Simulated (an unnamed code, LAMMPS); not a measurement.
# An extra electron or hole in amorphous Al2O3 (175 atoms), part 2 of 4

Does an extra electron or hole in amorphous Al2O3 (175 atoms) stay spread out, or do the atoms trap it?

unnamed code; Kohn-Sham DFT, PBE, PAW (set soft_2), plane waves.

The cell: 70 Al and 105 O. The quench rate of 50 K/ps far exceeds what a furnace or splat quench reaches. The network of bonds at the start is that of the classical potential that made the cell. Only the Γ point is sampled, in a cell whose shortest periodic width is 12 Å.

So far. Step 2 (Single point at the start): The r.m.s. force at the start is 1.1 eV/Å. Step 3 (Relaxation): The relaxation converged after 20 steps, 14.1 eV below its start, with a largest force component of 0.032 eV/Å.

## 4. Single point at the relaxed geometry

One more single point at the end of the walk gives the fuller output and checks the residual forces.

Input file input.yaml:

```yaml
crystal:
  lattice:
    - [12.11643, 0.0, 0.0]
    - [0.0, 12.11643, 0.0]
    - [0.0, 0.0, 12.11643]
  atoms:
    - { symbol: Al, position: [0.21988, 0.70193, 0.79086] }
    - { symbol: Al, position: [0.1567, 0.72111, 0.53893] }
    - { symbol: Al, position: [0.76742, 0.1678, 0.46867] }
    - { symbol: Al, position: [0.8472, 0.75237, 0.56812] }
    - { symbol: Al, position: [0.43222, 0.55284, 0.22964] }
    - { symbol: Al, position: [0.97493, 0.13285, 0.24718] }
    [... 163 atom lines left out ...]
    - { symbol: O, position: [0.29821, 0.28774, 0.38008] }
    - { symbol: O, position: [0.46672, 0.76422, 0.93669] }
    - { symbol: O, position: [0.44619, 0.15348, 0.71848] }
    - { symbol: O, position: [0.76192, 0.47508, 0.04354] }
    - { symbol: O, position: [0.43684, 0.27735, 0.53603] }
    - { symbol: O, position: [0.5081, 0.42542, 0.39691] }
kpoints:
  mp_grid: { grid: [1, 1, 1] }
hamiltonian:
  xc: pbe
scf:
  occupations: { method: fixed }
output:
  forces: true
  stress: true
  populations: true
  dos:
    method: { smearing: { sigma: 0.08 } }
    de: 0.1
    projected: { site_lists: { Al: [Al], O: [O] } }
  eigenvalues: true
  write_density: true
  write_potential: true
  volumetric_format: npy
  elf: true
```

Launch:

```bash
dft run input.yaml --threads 4 --pin off --max-ram 15872MiB --backend cpu --events-out ev --progress --plain --runs-dir out
```

Numbers of over 12 decimals in the logs are rounded to 6 here.

Output:

```text
[...]
Crystal: 175 atoms, lattice volume = 1778.787 Å³
Basis set: ecut = 420 eV, 34697 PW (Γ), exchange–correlation on 162×162×162 points (8 copies of the dense FFT grid, shifted against one another)
Bands: 595, of which v1, the nominal top of the filled ones, is band 420 counted from 1 (419 counted from 0)
Symmetry: 1 space group operations
[...]
k-points: 1
[...]
SCF iter   1: F=—  HF=-97439.986897 eV  |F-HF|=—  |Δ(HF+E_count)|=         —  Δρ=2.57e-3  dr2=1.47e-1  ethr=1.77e-3  ⟨swp⟩=5.0  Hψ=2145  notcnv=0  defer=169
[...]
SCF iter   9: F=-97439.980844 eV  HF=-97439.980844 eV  |F-HF|=2.17e-8  |Δ(HF+E_count)|=   7.46e-8  Δρ=2.17e-6  dr2=5.91e-8  ethr=1.19e-11  ⟨swp⟩=21.0  Hψ=5678  notcnv=0
SCF 1 converged in 9 iterations: F = -97439.980844 eV  dr2 = 5.91e-8
[...]
SCF converged after 9 iterations
Free energy (F): -97439.980844 eV
[...]
Internal energy: -97439.980844 eV  (E = F + TS)
E sigma→0 (E₀):  -97439.980844 eV
Fermi energy:    6.103767 eV
[...]
--- Forces (eV/Å), atoms counted from 1 ---
  atom   1  Al    -0.00442854    -0.00536101    -0.00718086
  atom   2  Al     0.00066524    -0.00110457     0.00158530
  atom   3  Al    -0.00295940     0.00223278    -0.00192976
  atom   4  Al    -0.00583779    -0.03229333    -0.00686731
  atom   5  Al     0.00268896    -0.00980441    -0.00074617
  atom   6  Al    -0.00245074     0.00696733     0.00296961
  atom   7  Al     0.00284333    -0.01407811    -0.00348523
  atom   8  Al    -0.00114302     0.00428928    -0.00202933
  atom   9  Al    -0.00667850     0.00600821    -0.00880150
  atom  10  Al     0.00762744    -0.00621783     0.00412484
  atom  11  Al     0.00534814     0.00219707     0.00170395
  atom  12  Al     0.00065035     0.00061271     0.00821629
  atom  13  Al     0.00784557    -0.00368727    -0.00555607
  atom  14  Al     0.00103982    -0.00216275     0.00634916
[...]
atom 174  O     -0.00156733    -0.00277241     0.00263885
  atom 175  O     -0.00319739    -0.00163216    -0.00080504
  max |Σ_I F_I| component: 4.42e-4 eV/Å
--- Stress (GPa, compression-positive) ---
        8.577761      -0.432124      -0.626545
       -0.432118       8.467557       0.169819
       -0.626559       0.169813       9.749160
  P = ⅓ Tr σ = 8.9315 GPa (89.315 kbar)
--- Band table (eV) ---
[...]
--- Löwdin populations: 175 sites ---
  site symbol       q [e]
     0     Al      1.7246
     1     Al      1.6414
     2     Al      1.6898
[...]
174      O      6.8293
  spilling = 0.008389 (of n_electrons = 840.000000)
```

The job ended after 34 s (4 threads of Intel Xeon Platinum 8488C (Sapphire Rapids), shared host; peak memory 2.8 GiB).

The run gave:

```yaml
free_energy: -97439.9808 eV
free_energy_per_atom: -556.7999 eV/atom
scf_cycles: 9
pressure: 8.931 GPa
r_m_s_force_component: 0.00424 eV/Å
longest_force: 0.03353 eV/Å
fermi_energy: 6.104 eV
spacing_of_highest_filled_and_lowest_empty_level: 3.903 eV
spilling_of_the_projection: 0.008389
```

Löwdin charges by element and coordination (they lack the spilled electrons, 0.040 e an atom on average):

```csv
element,coordination,atoms,mean charge (e),spread,least,most
Al,all,70,1.35,0.0311,1.28,1.42
Al,4,30,1.38,0.0214,1.34,1.42
Al,5,32,1.33,0.0145,1.31,1.36
Al,6,8,1.30,0.0164,1.28,1.33
O,all,105,-0.832,0.0169,-0.875,-0.781
O,2,5,-0.861,0.0127,-0.875,-0.841
O,3,84,-0.836,0.011,-0.860,-0.802
O,4,14,-0.808,0.0126,-0.845,-0.795
O,5,2,-0.793,0.0114,-0.804,-0.781
```

States in the cell by windows of 1 eV, zero at the Fermi level; the larger projections on atomic orbitals stand beside the total:

| from (eV) | to (eV) | total | O p | Al p |
| --- | --- | --- | --- | --- |
| -10 | -8 | 0.0 | 0.0 | 0.0 |
| -8 | -7 | 8.2 | 6.2 | 0.6 |
| -7 | -6 | 56.2 | 42.3 | 4.3 |
| -6 | -5 | 71.9 | 55.2 | 8.7 |
| -5 | -4 | 89.2 | 71.7 | 11.5 |
| -4 | -3 | 100.9 | 86.5 | 9.7 |
| -3 | -2 | 120.8 | 110.2 | 6.7 |
| -2 | -1 | 114.8 | 108.8 | 3.2 |
| -1 | 0 | 66.8 | 64.2 | 1.3 |
| 0 | 1 | 1.2 | 1.2 | 0.0 |
| 1 | 3 | 0.0 | 0.0 | 0.0 |
| 3 | 4 | 1.9 | 0.0 | 0.1 |
| 4 | 5 | 0.1 | 0.0 | 0.0 |

The curve was stored every 0.100 eV, coarse against its broadening of 0.08 eV, so these counts are rough.

With fixed occupations the program's Fermi level is the highest filled level; weight inside the gap is the broadening of levels at its edges.

Between -20 and -10 eV lie 210 more states.

The levels nearest the highest filled one (over half full), pooled over k-points and spins:

```
level less the highest filled one (eV)  occupation
                                -0.359           2
                                -0.315           2
                                -0.291           2
                                -0.281           2
                               -0.0654           2
                                     0           2
                                  3.90           0
                                  5.36           0
                                  5.44           0
                                  5.56           0
                                  5.64           0
                                  5.74           0
```

Valence density in the bc plane at fractional x = 0.359, with atoms of Al and O within 0.2 Å of it. It is the smooth field of the valence electrons, not physical close to the nuclei.

Ten steps, logarithmic in the rise over the least value, from '0' (0.0 e/Å³) to '9' (6.7 e/Å³), each cell a mean:
```
3321246776434799852222211122111123
6643357997423578642244421122211346
9863236886321244322345432112222468
9852123443222222222333322111112358
5431112111245553222222223432111234
3222222211468985321111246876311123
3222233222469985211101248997421223
3211222111246653100000136886421233
2100111000112221110000013443212222
0000001112211123332100122321112211
0001112233321136776311244432123321
1011222233321247997422355532234432
1112111233211136776422344321124432
1122211244432112333211222110112222
2234322345643110112222321000123221
2344422245543110123333321001345432
2233311123322221123333221001355532
1111100011123443223332100001234321
0000011111135786422221100000122210
0000244432235786422233210001233320
0002467753234554212355531013577631
1112467753112222112466642114799742
1212344432112343322345431013577532
2211123443223678642222211112344322
```
Columns run along b (12.1 Å), rows up along c (12.1 Å). Atoms in or near the plane, at fractional coordinates: Al at (0.17, 0.45), Al at (0.25, 0.78), Al at (0.10, 0.00), Al at (0.88, 0.96), Al at (0.32, 0.06), O at (0.01, 0.88), O at (0.23, 0.93), O at (0.75, 0.72), O at (0.49, 0.51), O at (0.38, 0.74), O at (0.44, 0.97).

ELF in the bc plane at fractional x = 0.359, with atoms of Al and O within 0.2 Å of it. It is the smooth field of the valence electrons, not physical close to the nuclei.

Values, 13 rows by 16 columns, each cell a mean:
```
0.50 0.21 0.51 0.68 0.75 0.26 0.71 0.68 0.38 0.29 0.40 0.08 0.14 0.04 0.06 0.42
0.70 0.47 0.34 0.73 0.67 0.12 0.31 0.39 0.13 0.42 0.61 0.13 0.07 0.12 0.27 0.76
0.55 0.19 0.14 0.11 0.10 0.59 0.66 0.34 0.11 0.10 0.15 0.40 0.48 0.19 0.09 0.43
0.28 0.17 0.48 0.29 0.25 0.78 0.68 0.52 0.07 0.04 0.24 0.74 0.66 0.54 0.09 0.34
0.15 0.06 0.16 0.09 0.08 0.28 0.41 0.16 0.08 0.02 0.08 0.43 0.61 0.28 0.08 0.14
0.02 0.04 0.08 0.18 0.52 0.24 0.19 0.64 0.66 0.20 0.26 0.50 0.27 0.07 0.29 0.12
0.05 0.07 0.05 0.14 0.32 0.12 0.31 0.75 0.76 0.36 0.43 0.69 0.38 0.24 0.66 0.46
0.15 0.32 0.18 0.29 0.59 0.46 0.09 0.26 0.32 0.05 0.13 0.18 0.06 0.09 0.23 0.16
0.37 0.68 0.39 0.23 0.66 0.48 0.12 0.06 0.28 0.19 0.32 0.22 0.09 0.54 0.71 0.27
0.12 0.27 0.09 0.04 0.11 0.32 0.66 0.37 0.33 0.30 0.08 0.05 0.06 0.37 0.48 0.21
0.01 0.09 0.53 0.61 0.19 0.51 0.81 0.69 0.16 0.30 0.33 0.07 0.06 0.32 0.39 0.19
0.04 0.19 0.76 0.79 0.41 0.17 0.41 0.19 0.15 0.71 0.78 0.25 0.24 0.77 0.75 0.42
0.09 0.04 0.25 0.36 0.26 0.12 0.63 0.63 0.28 0.37 0.42 0.11 0.13 0.57 0.61 0.17
```
Columns run along b (12.1 Å), rows up along c (12.1 Å). Atoms in or near the plane, at fractional coordinates: Al at (0.17, 0.45), Al at (0.25, 0.78), Al at (0.10, 0.00), Al at (0.88, 0.96), Al at (0.32, 0.06), O at (0.01, 0.88), O at (0.23, 0.93), O at (0.75, 0.72), O at (0.49, 0.51), O at (0.38, 0.74), O at (0.44, 0.97).

The highest filled and lowest empty levels differ by 3.90 eV (at Γ alone); a semilocal functional tends to put such gaps too low. In a disordered cell it changes from sample to sample, and tail or defect levels can set it. Mean Löwdin charges: Al +1.35, O -0.83 e (they miss 0.84 % of the electrons, so they add up to more than the cell's charge).

## 5. An extra electron, atoms held

The electron count changes by one with the atoms held: a vertical process, on a uniform background, with spin and a narrow Fermi–Dirac smearing. Its energy against the neutral cell hangs on the program's zero of potential.

Input file input.yaml:

```yaml
crystal:
  lattice:
    - [12.11643, 0.0, 0.0]
    - [0.0, 12.11643, 0.0]
    - [0.0, 0.0, 12.11643]
  atoms:
    [... the 175 atom lines of step 4 ...]
total_charge: -1
kpoints:
  mp_grid: { grid: [1, 1, 1] }
hamiltonian:
  xc: pbe
scf:
  occupations: { method: fermi_dirac, width: 0.01 }
  lower_state_search: "off"
output:
  forces: true
  stress: true
  populations: true
  dos:
    method: { smearing: { sigma: 0.08 } }
    de: 0.1
    projected: { site_lists: { Al: [Al], O: [O] } }
  eigenvalues: true
  write_density: true
  write_potential: true
  volumetric_format: npy
magnetization:
  spin_polarized: true
  initial_magnetization: 1
```

Output:

```text
[...]
Crystal: 175 atoms, lattice volume = 1778.787 Å³
Basis set: ecut = 420 eV, 34697 PW (Γ), exchange–correlation on 162×162×162 points (8 copies of the dense FFT grid, shifted against one another)
Bands: 596, of which v1, the nominal top of the filled ones, is band 421 counted from 1 (420 counted from 0)
Symmetry: 1 space group operations
[...]
k-points: 1
[...]
Starting moments: Σ|m| = 1 μB on 175 of 175 sites
[...]
SCF iter   1: F=—  HF=-97517.725042 eV  |F-HF|=—  |Δ(HF+E_count)|=         —  Δρ=6.50e-2 (↑6.46e-2 ↓6.50e-2)  dr2=3.04e2  dr2_m=1.73e-3  M=1.000 μB ∫|m|=1.001 μB  β_m=1.00  ethr=3.10e-3  ⟨swp⟩=6.0  Hψ=5136  notcnv=0  defer=121
[...]
spin=Collinear: Resta preconditioning applied to the charge; magnetization (m = ρ↑ − ρ↓) channel mixes plain (no charge-response kernel on spin).
SCF iter   2: F=—  HF=-97447.499707 eV  |F-HF|=—  |Δ(HF+E_count)|=         —  Δρ=2.95e-2 (↑2.95e-2 ↓2.95e-2)  dr2=6.97e1  dr2_m=4.48e-4  M=0.596 μB ∫|m|=0.633 μB  β_m=0.30  ethr=3.10e-3  ⟨swp⟩=2.0  Hψ=2224  notcnv=0  defer=338
[...]
SCF iter   8: F=—  HF=-97429.989476 eV  |F-HF|=—  |Δ(HF+E_count)|=   5.67e-3  Δρ=1.39e-4 (↑1.26e-4 ↓1.39e-4)  dr2=1.51e-3  dr2_m=1.57e-5  M=0.561 μB ∫|m|=0.591 μB  β_m=0.30  ethr=6.96e-7  ⟨swp⟩=2.5  Hψ=1509  notcnv=0  defer=338
[...]
spin-set hold released at iteration 8 (site moments contracting): the magnetisation degrees of freedom join the quasi-Newton model from the next iteration; the mixer history was flushed
SCF iter   9: F=—  HF=-97429.989815 eV  |F-HF|=—  |Δ(HF+E_count)|=   3.39e-4  Δρ=1.03e-4 (↑9.40e-5 ↓1.03e-4)  dr2=9.22e-4  dr2_m=8.18e-6  M=0.563 μB ∫|m|=0.593 μB  β_m=0.65  ethr=1.80e-7  ⟨swp⟩=2.0  Hψ=856  notcnv=0  defer=338
SCF iter  10: F=—  HF=-97429.990695 eV  |F-HF|=—  |Δ(HF+E_count)|=   8.80e-4  Δρ=2.39e-5 (↑2.39e-5 ↓2.30e-5)  dr2=5.63e-5  dr2_m=2.61e-7  M=0.572 μB ∫|m|=0.602 μB  β_m=0.82  ethr=1.10e-7  ⟨swp⟩=3.0  Hψ=1500  notcnv=0  defer=338
[...]
SCF iter  17: F=-97429.993546 eV  HF=-97429.993546 eV  |F-HF|=4.77e-9  |Δ(HF+E_count)|=   1.98e-8  Δρ=2.86e-7 (↑2.86e-7 ↓2.77e-7)  dr2=4.19e-10  dr2_m=1.19e-9  M=0.585 μB ∫|m|=0.615 μB  β_m=0.92  ethr=1.00e-12  ⟨swp⟩=5.0  Hψ=5531  notcnv=0
SCF iter  18: F=-97429.993546 eV  HF=-97429.993546 eV  |F-HF|=1.08e-9  |Δ(HF+E_count)|=   1.71e-8  Δρ=1.85e-7 (↑1.59e-7 ↓1.85e-7)  dr2=5.24e-10  dr2_m=3.32e-10  M=0.586 μB ∫|m|=0.616 μB  ethr=1.00e-12  ⟨swp⟩=5.0  Hψ=5623  notcnv=0
SCF 1 converged in 18 iterations: F = -97429.993546 eV  dr2 = 5.24e-10
[...]
SCF converged after 18 iterations
Magnetization: 0.5856 μB (420.7928 up, 420.2072 down)
Absolute magnetization: 0.6176 μB (∫|ρ↑−ρ↓|, with the PAW one-centre terms)
[...]
Per-site moments (μB) at R_I (Å): [(0.000521825, 0.750914), (0.000711575, 0.711226), (0.00079712, 0.743507), (0.000614364, 0.730147), (0.000672681, 0.724204), [...]
Free energy (F): -97429.993546 eV
[...]
Internal energy: -97429.983341 eV  (E = F + TS)
E sigma→0 (E₀):  -97429.988443 eV
Entropy (-TS):   -0.010205 eV (-0.058 meV/atom)
Fermi energy:    9.995822 eV
[...]
Σ components = -97429.993546   (vs F -97429.993546, Δ=0.00e0)
--- Forces (eV/Å), atoms counted from 1 ---
  atom   1  Al    -0.07268786     0.00732848    -0.01260236
  atom   2  Al    -0.05076938     0.02293457     0.05130561
  atom   3  Al     0.01899040     0.00187464     0.01124447
  atom   4  Al     0.03769199    -0.01836526     0.05027766
[...]
atom 175  O      0.00812301     0.01743920     0.01103731
  max |Σ_I F_I| component: 4.07e-4 eV/Å
--- Stress (GPa, compression-positive) ---
        8.799627      -0.435089      -0.625528
       -0.435083       8.675950       0.165793
       -0.625542       0.165787       9.927148
  P = ⅓ Tr σ = 9.1342 GPa (91.342 kbar)
--- Band table (eV) ---
[...]
--- Löwdin populations: 175 sites ---
  site symbol       q [e]    m [muB]
     0     Al      1.7304     0.0030
     1     Al      1.6531     0.0074
     2     Al      1.6997     0.0052
[...]
174      O      6.8313     0.0010
  spilling = 0.008431 (of n_electrons = 841.000000)
```

Run time: 93 s. Hardware: 4 threads; peak memory 4.9 GiB.

An extra electron, atoms held: the energy stands 9.99 eV above that of the reference, with a moment of 0.59 μB. An odd electron should give 1 μB; this run ended with the carrier shared between both spins.

The levels nearest the highest filled one (over half full), pooled over k-points and spins:

```
level less the highest filled one (eV)  occupation
                                 -3.98           1
                                 -3.94           1
                                 -3.94           1
                                     0       0.793
                                0.0268       0.207
                                  1.48           0
                                  1.52           0
                                  1.54           0
```

Spin density in the bc plane at fractional x = 0.359, with atoms of Al and O within 0.2 Å of it.

Values in units of 1e-3 e/Å³, 13 rows by 16 columns, each cell a mean:
```
0.1 0.2 0.1 1.0 0.0 0.1 1.1 0.7 0.0 0.1 0.1 0.2 0.5 0.5 0.3 0.2
1.6 0.1 0.2 0.6 0.1 0.3 0.2 0.1 0.1 0.0 0.1 0.2 0.4 1.0 0.8 0.8
0.3 0.5 0.6 0.3 0.2 0.1 0.1 0.1 0.3 0.4 0.5 0.2 0.1 0.5 0.9 0.5
0.8 0.7 0.4 0.5 0.3 0.5 1.0 0.1 0.4 0.5 0.3 0.2 1.4 0.1 0.7 0.7
0.4 0.4 0.3 0.4 0.4 0.1 0.1 0.3 0.3 0.3 0.2 0.0 0.1 0.4 0.5 0.2
0.2 0.4 0.4 0.3 0.1 0.2 0.3 0.2 0.2 0.2 0.2 0.1 0.2 0.2 0.2 0.1
0.3 0.5 0.3 0.2 0.1 0.1 0.1 0.4 0.4 0.2 0.1 0.0 0.1 0.3 0.1 0.1
0.5 0.4 0.4 0.3 0.0 0.1 0.3 0.2 0.4 0.2 0.2 0.3 0.4 0.3 0.2 0.4
0.3 0.0 0.3 0.4 0.1 0.1 0.5 0.6 0.5 0.1 0.1 0.3 0.3 0.1 0.0 0.3
0.6 0.2 0.3 0.4 0.6 0.2 0.1 0.2 0.6 0.3 0.2 0.2 0.2 0.1 0.1 0.7
0.7 0.4 0.1 0.0 0.5 0.2 0.2 0.1 0.4 0.3 0.1 0.1 0.1 0.1 0.2 0.7
0.4 0.3 0.0 0.1 0.2 0.4 0.2 0.2 0.2 0.0 0.0 0.1 0.1 0.1 0.8 0.1
0.3 0.2 0.0 0.0 0.2 0.2 0.2 0.1 0.2 0.1 0.2 0.4 0.4 0.2 0.2 0.2
```
Columns run along b (12.1 Å), rows up along c (12.1 Å). Atoms in or near the plane, at fractional coordinates: Al at (0.17, 0.45), Al at (0.25, 0.78), Al at (0.10, 0.00), Al at (0.88, 0.96), Al at (0.32, 0.06), O at (0.01, 0.88), O at (0.23, 0.93), O at (0.75, 0.72), O at (0.49, 0.51), O at (0.38, 0.74), O at (0.44, 0.97).

## 6. An extra electron, atoms relaxed

The atoms now respond to the charge; the energy gained comes from screening by the atoms, from trapping if the charge localises, and from any strain left in the reference.

input.yaml, the sections that differ from step 5:

```yaml
output:
  forces: true
relax:
  f_tol: 0.05
  max_steps: 90
# crystal, total_charge, kpoints, hamiltonian, scf, magnetization: as in step 5
```

Output:

```text
[...]
Crystal: 175 atoms, lattice volume = 1778.787 Å³
Basis set: ecut = 420 eV, 34697 PW (Γ), exchange–correlation on 162×162×162 points (8 copies of the dense FFT grid, shifted against one another)
Bands: 596, of which v1, the nominal top of the filled ones, is band 421 counted from 1 (420 counted from 0)
Symmetry: 1 space group operations
[...]
k-points: 1
[...]
Starting moments: Σ|m| = 1 μB on 175 of 175 sites
[...]
SCF iter   1: F=—  HF=-97517.725041 eV  |F-HF|=—  |Δ(HF+E_count)|=         —  Δρ=6.50e-2 (↑6.46e-2 ↓6.50e-2)  dr2=3.04e2  dr2_m=1.73e-3  M=1.000 μB ∫|m|=1.001 μB  β_m=1.00  ethr=3.10e-3  ⟨swp⟩=6.0  Hψ=5136  notcnv=0  defer=121
[...]
SCF iter   2: F=—  HF=-97447.499704 eV  |F-HF|=—  |Δ(HF+E_count)|=         —  Δρ=2.95e-2 (↑2.95e-2 ↓2.95e-2)  dr2=6.97e1  dr2_m=4.48e-4  M=0.596 μB ∫|m|=0.633 μB  β_m=0.30  ethr=3.10e-3  ⟨swp⟩=2.0  Hψ=2224  notcnv=0  defer=338
[...]
SCF iter   8: F=—  HF=-97429.992264 eV  |F-HF|=—  |Δ(HF+E_count)|=   5.67e-3  Δρ=1.39e-4 (↑1.26e-4 ↓1.39e-4)  dr2=1.51e-3  dr2_m=1.57e-5  M=0.561 μB ∫|m|=0.591 μB  β_m=0.30  ethr=6.96e-7  ⟨swp⟩=2.0  Hψ=1846  notcnv=0  defer=338
[...]
SCF iter  11: F=-97429.993532 eV  HF=-97429.993535 eV  |F-HF|=3.23e-6  |Δ(HF+E_count)|=   6.16e-5  Δρ=1.94e-5 (↑1.88e-5 ↓1.94e-5)  dr2=2.36e-5  dr2_m=7.69e-8  M=0.576 μB ∫|m|=0.606 μB  ethr=6.27e-9  ⟨swp⟩=3.5  Hψ=2685  notcnv=0
SCF 1 converged in 11 iterations: F = -97429.993532 eV  dr2 = 2.36e-5
[...]
relax step   1: F+E_penalty+E_count = -97429.99353225 eV  Δ(F+E_penalty+E_count) = +0.000e0 eV  max|allowed force component| = 1.401e-1 eV/Å  Δτ_max = 0.0000 Å  (11 SCF iters, dr2 threshold 6.25e-5 eV, accepted)
[...]
relax step   2: F+E_penalty+E_count = -97430.00101517 eV  Δ(F+E_penalty+E_count) = -7.483e-3 eV  max|allowed force component| = 8.721e-2 eV/Å  Δτ_max = 0.0069 Å  (10 SCF iters, accepted)
[...]
relax step   3: F+E_penalty+E_count = -97430.00588875 eV  Δ(F+E_penalty+E_count) = -4.874e-3 eV  max|allowed force component| = 3.405e-2 eV/Å  Δτ_max = 0.0132 Å  (10 SCF iters, accepted)
SCF converged after 10 iterations
Magnetization: 0.6989 μB (420.8494 up, 420.1506 down)
Absolute magnetization: 0.7389 μB (∫|ρ↑−ρ↓|, with the PAW one-centre terms)
[...]
Per-site moments (μB) at R_I (Å): [(0.000614494, 0.751559), (0.000860992, 0.711504), (0.000916837, 0.744019), (0.000718302, 0.730195), (0.000763726, 0.724458), [...]
Free energy (F): -97430.005889 eV
[...]
Internal energy: -97429.997415 eV  (E = F + TS)
E sigma→0 (E₀):  -97430.001652 eV
Entropy (-TS):   -0.008473 eV (-0.048 meV/atom)
Fermi energy:    9.972816 eV
[...]
Σ components = -97430.005889   (vs F -97430.005889, Δ=0.00e0)
--- Forces (eV/Å), atoms counted from 1 ---
  atom   1  Al     0.00616153    -0.00447118     0.00927294
  atom   2  Al     0.00662315     0.00497267    -0.00845187
  atom   3  Al     0.00673872    -0.00071269    -0.01745254
  atom   4  Al    -0.00844795     0.00094490     0.00133098
[...]
atom 175  O     -0.00506092    -0.00290481    -0.00045357
  max |Σ_I F_I| component: 3.91e-4 eV/Å
--- Relaxed structure (3 steps of the walk, 3 accepted, 0 SCFs on fresh bases) ---
  F+E_penalty+E_count = -97430.00588875 eV   max|allowed force component| = 3.405e-2 eV/Å
  atoms:
    - { symbol: Al, position: [0.219836, 0.701984, 0.790815] }
    - { symbol: Al, position: [0.156457, 0.721228, 0.538858] }
    - { symbol: Al, position: [0.767710, 0.167884, 0.468512] }
    - { symbol: Al, position: [0.847096, 0.752339, 0.568143] }
[...]
- { symbol: O, position: [0.507978, 0.425291, 0.396863] }
```

The job ended after 2 min (4 threads; peak memory 4.8 GiB).

The relaxation converged after 3 steps, 0.0124 eV below its start, with a largest force component of 0.034 eV/Å.

An extra electron, atoms relaxed: the energy stands 9.97 eV above that of the reference, with a moment of 0.70 μB.

(Continued in part 3 of 4.)

[Logs are printed without paths, hosts, clocks, repeated set-up lines and the standing remarks that a program may print on its own settings, such as how far it seeks lower states.]

[Hosts, paths, dates, database ids (printed as entryN), source tags and the programs' standing remarks are cut or masked in the printed files.]
